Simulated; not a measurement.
Steps from a short run of molecular dynamics on a 2×2×1 supercell (16 atoms) of CuGaSe2 (ordering on zincblende), relaxed with r2SCAN; forces from r2SCAN in a plane-wave code, 2×2×2 mesh, Fermi-Dirac smearing of 0.086 eV, constant energy and volume (NVE), started at 1000 K. Spin polarisation is off, nuclei are classical, and the run is far too short for thermal averages. The structure comes from a prototype and may be hypothetical.

Cell vectors in Å:
```
7.8614 0.0000 0.0000
0.0000 7.8614 0.0000
0.0000 0.0000 5.6421
```

Q: At 4 fs positions (Å), velocities (Å/fs) and forces (eV/Å) are
```
Cu -0.0195  0.0138 -0.0256   -0.0049  0.0034 -0.0064    0.1039 -0.0959  0.0504
Se  0.0139  1.9573  1.3642    0.0035 -0.0020 -0.0014   -0.0690 -0.0086  0.1914
Ga  1.9902  1.9805  2.8216    0.0062  0.0038  0.0001   -0.1926 -0.0843 -0.0132
Se  1.9749 -0.0030  4.2540    0.0024 -0.0007 -0.0046   -0.1391  0.0315  0.0377
Cu  0.0083  3.9276  0.0250    0.0021 -0.0008  0.0062   -0.0133 -0.0274 -0.1082
Se -0.0055  5.8837  1.3750   -0.0014 -0.0031  0.0013    0.0962  0.1949 -0.0316
Ga  1.9668  5.8749  2.8298    0.0004 -0.0053  0.0021    0.0264  0.1677 -0.1850
Se  1.9794  3.9392  4.2735    0.0035  0.0021  0.0003   -0.0565 -0.1285  0.1169
Cu  3.9093 -0.0085  0.0056   -0.0053 -0.0021  0.0014    0.0196  0.0827 -0.0380
Se  3.9327  1.9638  1.3722    0.0005 -0.0004  0.0006    0.0353 -0.0064 -0.0590
Ga  5.8833  1.9542  2.8258   -0.0031 -0.0027  0.0012    0.2057  0.2006 -0.0094
Se  5.8773  0.0209  4.2819   -0.0047  0.0052  0.0024    0.0221 -0.2707 -0.1546
Cu  3.9434  3.9299  0.0234    0.0032 -0.0002  0.0058   -0.0219 -0.0205 -0.0740
Se  3.9279  5.9024  1.3439   -0.0007  0.0016 -0.0064   -0.0559 -0.0530  0.2602
Ga  5.8892  5.8877  2.8030   -0.0017 -0.0021 -0.0045   -0.0412  0.1068  0.1824
Se  5.8937  3.9413  4.2848   -0.0006  0.0026  0.0031    0.0804 -0.0888 -0.1660
```
Where are the atoms one step (1 fs) later, and what forces do they feel?

A:
```
Cu -0.0244  0.0172 -0.0320    0.1301 -0.1158  0.0618
Se  0.0174  1.9553  1.3628   -0.0842 -0.0114  0.2299
Ga  1.9964  1.9843  2.8217   -0.2409 -0.1052 -0.0149
Se  1.9773 -0.0037  4.2494   -0.1727  0.0395  0.0522
Cu  0.0104  3.9269  0.0312   -0.0170 -0.0347 -0.1348
Se -0.0068  5.8807  1.3763    0.1200  0.2403 -0.0432
Ga  1.9672  5.8697  2.8319    0.0321  0.2121 -0.2321
Se  1.9829  3.9413  4.2738   -0.0697 -0.1628  0.1535
Cu  3.9040 -0.0106  0.0070    0.0242  0.1056 -0.0487
Se  3.9332  1.9634  1.3727    0.0451 -0.0084 -0.0814
Ga  5.8802  1.9515  2.8270    0.2547  0.2504 -0.0124
Se  5.8726  0.0260  4.2843    0.0267 -0.3342 -0.1818
Cu  3.9466  3.9297  0.0293   -0.0268 -0.0267 -0.0927
Se  3.9272  5.9040  1.3375   -0.0690 -0.0679  0.3200
Ga  5.8875  5.8856  2.7986   -0.0522  0.1284  0.2246
Se  5.8931  3.9440  4.2879    0.0995 -0.1094 -0.2000
```
The temperature goes from 984.9 to 976.8 K.

Q: At 6 fs positions (Å), velocities (Å/fs) and forces (eV/Å) are
```
Cu -0.0292  0.0206 -0.0384   -0.0048  0.0034 -0.0064    0.1564 -0.1341  0.0727
Se  0.0208  1.9533  1.3615    0.0034 -0.0020 -0.0013   -0.0987 -0.0142  0.2672
Ga  2.0025  1.9880  2.8218    0.0061  0.0037  0.0001   -0.2891 -0.1259 -0.0159
Se  1.9796 -0.0044  4.2448    0.0023 -0.0007 -0.0046   -0.2058  0.0475  0.0662
Cu  0.0124  3.9261  0.0374    0.0021 -0.0008  0.0062   -0.0207 -0.0422 -0.1612
Se -0.0082  5.8776  1.3776   -0.0013 -0.0030  0.0013    0.1437  0.2844 -0.0536
Ga  1.9675  5.8644  2.8340    0.0004 -0.0052  0.0021    0.0374  0.2574 -0.2794
Se  1.9864  3.9433  4.2741    0.0035  0.0021  0.0003   -0.0824 -0.1978  0.1902
Cu  3.8987 -0.0127  0.0084   -0.0053 -0.0021  0.0014    0.0287  0.1295 -0.0600
Se  3.9337  1.9630  1.3733    0.0005 -0.0004  0.0006    0.0553 -0.0104 -0.1039
Ga  5.8771  1.9488  2.8281   -0.0031 -0.0027  0.0012    0.3026  0.2998 -0.0157
Se  5.8679  0.0312  4.2866   -0.0047  0.0051  0.0023    0.0309 -0.3961 -0.2072
Cu  3.9498  3.9295  0.0351    0.0032 -0.0002  0.0058   -0.0313 -0.0332 -0.1115
Se  3.9265  5.9056  1.3311   -0.0007  0.0016 -0.0064   -0.0817 -0.0835  0.3803
Ga  5.8858  5.8836  2.7941   -0.0017 -0.0020 -0.0044   -0.0634  0.1481  0.2654
Se  5.8925  3.9466  4.2909   -0.0006  0.0026  0.0030    0.1182 -0.1294 -0.2336
```
Where are the atoms one step (1 fs) later, and what forces do they feel?

A:
```
Cu -0.0340  0.0240 -0.0448    0.1827 -0.1510  0.0833
Se  0.0243  1.9513  1.3602   -0.1123 -0.0173  0.3033
Ga  2.0086  1.9917  2.8219   -0.3371 -0.1465 -0.0162
Se  1.9820 -0.0051  4.2402   -0.2384  0.0555  0.0795
Cu  0.0145  3.9253  0.0436   -0.0246 -0.0498 -0.1873
Se -0.0095  5.8747  1.3789    0.1671  0.3273 -0.0630
Ga  1.9679  5.8593  2.8360    0.0423  0.3035 -0.3268
Se  1.9898  3.9454  4.2744   -0.0948 -0.2334  0.2269
Cu  3.8933 -0.0148  0.0097    0.0331  0.1543 -0.0717
Se  3.9342  1.9626  1.3739    0.0658 -0.0127 -0.1267
Ga  5.8741  1.9462  2.8293    0.3493  0.3487 -0.0193
Se  5.8632  0.0362  4.2889    0.0348 -0.4563 -0.2307
Cu  3.9529  3.9293  0.0409   -0.0356 -0.0400 -0.1303
Se  3.9258  5.9071  1.3248   -0.0940 -0.0997  0.4408
Ga  5.8841  5.8816  2.7897   -0.0748  0.1661  0.3048
Se  5.8919  3.9492  4.2940    0.1364 -0.1487 -0.2667
```
The temperature goes from 966.9 to 955.5 K.

Q: At 8 fs the positions in Å are
```
Cu  -0.039   0.027  -0.051
Se   0.028   1.949   1.359
Ga   2.015   1.995   2.822
Se   1.984  -0.006   4.236
Cu   0.017   3.925   0.050
Se  -0.011   5.872   1.380
Ga   1.968   5.854   2.838
Se   1.993   3.947   4.275
Cu   3.888  -0.017   0.011
Se   3.935   1.962   1.374
Ga   5.871   1.944   2.830
Se   5.859   0.041   4.291
Cu   3.956   3.929   0.047
Se   3.925   5.909   1.318
Ga   5.882   5.880   2.785
Se   5.891   3.952   4.297
```
What are the forces, and how far does the free energy (smearing included) lie above that of step 0, with the atoms on their sites?

A: 7.0 meV an atom; forces in eV/Å:
```
Cu   0.209  -0.166   0.093
Se  -0.125  -0.021   0.338
Ga  -0.385  -0.167  -0.016
Se  -0.270   0.063   0.092
Cu  -0.028  -0.058  -0.213
Se   0.190   0.369  -0.071
Ga   0.047   0.350  -0.374
Se  -0.107  -0.270   0.264
Cu   0.037   0.180  -0.084
Se   0.077  -0.015  -0.149
Ga   0.395   0.397  -0.023
Se   0.038  -0.515  -0.252
Cu  -0.039  -0.047  -0.149
Se  -0.106  -0.117   0.502
Ga  -0.086   0.182   0.343
Se   0.154  -0.167  -0.299
```

Q: At 14 fs the positions in Å are
```
Cu  -0.067   0.047  -0.089
Se   0.048   1.937   1.352
Ga   2.050   2.017   2.823
Se   1.997  -0.010   4.208
Cu   0.029   3.920   0.086
Se  -0.018   5.855   1.388
Ga   1.971   5.825   2.849
Se   2.014   3.959   4.278
Cu   3.856  -0.028   0.019
Se   3.938   1.960   1.377
Ga   5.854   1.929   2.837
Se   5.831   0.070   4.304
Cu   3.975   3.927   0.081
Se   3.920   5.918   1.282
Ga   5.872   5.868   2.760
Se   5.889   3.967   4.314
```
What are the forces, and how far does the free energy (smearing included) lie above that of step 0, with the atoms on their sites?

A: 19.7 meV an atom; forces in eV/Å:
```
Cu   0.366  -0.233   0.149
Se  -0.190  -0.042   0.519
Ga  -0.660  -0.282  -0.001
Se  -0.449   0.109   0.158
Cu  -0.053  -0.106  -0.360
Se   0.317   0.593  -0.102
Ga   0.063   0.633  -0.648
Se  -0.170  -0.490   0.475
Cu   0.059   0.348  -0.166
Se   0.146  -0.032  -0.284
Ga   0.642   0.671  -0.053
Se   0.051  -0.828  -0.349
Cu  -0.057  -0.095  -0.261
Se  -0.164  -0.229   0.862
Ga  -0.151   0.249   0.542
Se   0.251  -0.265  -0.481
```

Q: At 16 fs positions (Å), velocities (Å/fs) and forces (eV/Å) are
```
Cu -0.0755  0.0531 -0.1014   -0.0044  0.0031 -0.0062    0.4164 -0.2464  0.1657
Se  0.0544  1.9331  1.3507    0.0033 -0.0020 -0.0008   -0.2084 -0.0503  0.5680
Ga  2.0606  2.0241  2.8229    0.0054  0.0034  0.0001   -0.7453 -0.3174  0.0077
Se  2.0011 -0.0112  4.1996    0.0019 -0.0006 -0.0044   -0.5027  0.1237  0.1768
Cu  0.0328  3.9177  0.0974    0.0020 -0.0009  0.0057   -0.0608 -0.1225 -0.4050
Se -0.0201  5.8502  1.3901   -0.0010 -0.0024  0.0012    0.3539  0.6572 -0.1069
Ga  1.9716  5.8153  2.8517    0.0004 -0.0045  0.0014    0.0641  0.7243 -0.7313
Se  2.0204  3.9619  4.2793    0.0033  0.0016  0.0008   -0.1877 -0.5601  0.5396
Cu  3.8457 -0.0319  0.0214   -0.0053 -0.0017  0.0012    0.0646  0.4073 -0.1955
Se  3.9393  1.9588  1.3779    0.0006 -0.0004  0.0003    0.1701 -0.0392 -0.3254
Ga  5.8495  1.9253  2.8397   -0.0024 -0.0019  0.0011    0.7134  0.7536 -0.0642
Se  5.8213  0.0785  4.3080   -0.0046  0.0043  0.0019    0.0526 -0.9185 -0.3710
Cu  3.9811  3.9269  0.0919    0.0031 -0.0003  0.0055   -0.0603 -0.1118 -0.2981
Se  3.9186  5.9204  1.2711   -0.0009  0.0014 -0.0055   -0.1791 -0.2692  0.9774
Ga  5.8678  5.8646  2.7527   -0.0019 -0.0017 -0.0038   -0.1700  0.2624  0.5977
Se  5.8879  3.9716  4.3192   -0.0003  0.0023  0.0026    0.2791 -0.2929 -0.5355
```
Where are the atoms one step (1 fs) later, and what forces do they feel?

A:
```
Cu -0.0799  0.0561 -0.1076    0.4414 -0.2518  0.1738
Se  0.0577  1.9311  1.3500   -0.2169 -0.0543  0.5904
Ga  2.0660  2.0275  2.8230   -0.7862 -0.3342  0.0126
Se  2.0029 -0.0118  4.1952   -0.5285  0.1305  0.1856
Cu  0.0348  3.9168  0.1031   -0.0647 -0.1306 -0.4267
Se -0.0211  5.8478  1.3912    0.3708  0.6876 -0.1083
Ga  1.9721  5.8108  2.8530    0.0641  0.7684 -0.7710
Se  2.0237  3.9635  4.2801   -0.1962 -0.5940  0.5699
Cu  3.8404 -0.0335  0.0226    0.0671  0.4373 -0.2104
Se  3.9399  1.9584  1.3782    0.1820 -0.0430 -0.3451
Ga  5.8472  1.9234  2.8408    0.7470  0.7929 -0.0702
Se  5.8167  0.0827  4.3099    0.0531 -0.9608 -0.3802
Cu  3.9842  3.9265  0.0974   -0.0615 -0.1201 -0.3163
Se  3.9177  5.9217  1.2657   -0.1855 -0.2896  1.0336
Ga  5.8659  5.8629  2.7489   -0.1786  0.2676  0.6236
Se  5.8876  3.9739  4.3217    0.2924 -0.3059 -0.5614
```
The temperature goes from 795.2 to 773.0 K.

Q: At 24 fs the positions in Å are
```
Cu  -0.108   0.076  -0.150
Se   0.080   1.917   1.347
Ga   2.100   2.050   2.824
Se   2.014  -0.016   4.165
Cu   0.048   3.910   0.141
Se  -0.027   5.834   1.399
Ga   1.975   5.783   2.859
Se   2.046   3.972   4.288
Cu   3.804  -0.043   0.030
Se   3.945   1.955   1.379
Ga   5.834   1.914   2.848
Se   5.785   0.109   4.322
Cu   4.006   3.924   0.134
Se   3.911   5.930   1.231
Ga   5.852   5.852   2.725
Se   5.887   3.989   4.337
```
What are the forces, and how far does the free energy (smearing included) lie above that of step 0, with the atoms on their sites?

A: 47.0 meV an atom; forces in eV/Å:
```
Cu   0.604  -0.269   0.226
Se  -0.270  -0.080   0.707
Ga  -1.032  -0.435   0.052
Se  -0.688   0.172   0.241
Cu  -0.089  -0.182  -0.559
Se   0.457   0.864  -0.108
Ga   0.053   1.027  -0.993
Se  -0.248  -0.788   0.735
Cu   0.079   0.640  -0.311
Se   0.258  -0.074  -0.455
Ga   0.942   1.021  -0.111
Se   0.054  -1.203  -0.425
Cu  -0.062  -0.172  -0.439
Se  -0.213  -0.427   1.384
Ga  -0.216   0.288   0.771
Se   0.371  -0.382  -0.715
```

Timing: the r2SCAN dynamics run behind this (16 atoms in its input) was stopped at its time limit after 7.6 min of wall time on 4 threads of Arm Neoverse V1, with a peak memory of 2.5 GiB. Launch command: `dft run input.yaml --threads 4 --pin off --max-ram 3686MiB --backend cpu --events-out ev --progress --plain --runs-dir out`. The host was shared, so the time is rough. The program was a development build.
